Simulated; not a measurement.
Property card for Zr₂PbO

All numbers below come from an electronic-structure code, DFT PBE, scalar-relativistic, plane waves, PAW.

Plane waves to 420 eV, a k mesh through Γ of 12×12×12 on the computed 4-atom cell and Gaussian smearing (0.10 eV); no spin polarisation.

The structure is relaxed at this level of theory with its symmetry kept, and needn't be the ground state of this composition.

```
Zr Pb O
1.0
     2.28662    1.32018    6.45472
    -2.28662    1.32018    6.45472
     0.00000   -2.64036    6.45472
Zr Pb O
2 1 1
Direct
  0.39954 0.39954 0.39954
  0.60046 0.60046 0.60046
  0.00000 0.00000 0.00000
  0.50000 0.50000 0.50000
```

(1) Formation energy from the elements' standard states (uncorrected)?

(2) Kohn–Sham band gap?

(3) Density of states at the Fermi level?

(4) Orbital (Löwdin) character within 0.5 eV of the Fermi level?

(5) Bader charge by site (e)?

Spin-orbit coupling is left out, which matters for the bands of heavy elements.

Answers

(1) -0.819 eV/atom.

(2) none (metal).

(3) 1.9 states/eV per cell.

(4) Zr 4d 92 %.

(5) Zr (2 in the cell) 1.56, Pb (1 in the cell) -1.88, O (1 in the cell) -1.23.

Another cell of Zr2PbO relaxed alike, in P4/nmm, lies 0.44 eV/atom lower, so this cell isn't the stable form at this level.

The cell was found from a structure generator's guess, not taken from experiment. Löwdin shares on free-atom orbitals overweight diffuse shells.

Wall-clock times, where recorded: PBE single point (4 atoms), 5.1 min; PBE cell relaxation (2 runs, 4 to 8 atoms), 9.7 to 13 min each. They ran on one thread of AMD EPYC (Zen 3). Launch command: `dft run input.yaml --threads 1 --pin off --max-ram 2560MiB --backend cpu --events-out ev --progress --plain --runs-dir out`. This isn't a like-for-like benchmark. The hosts were shared, so the times are rough. The program was a development build.
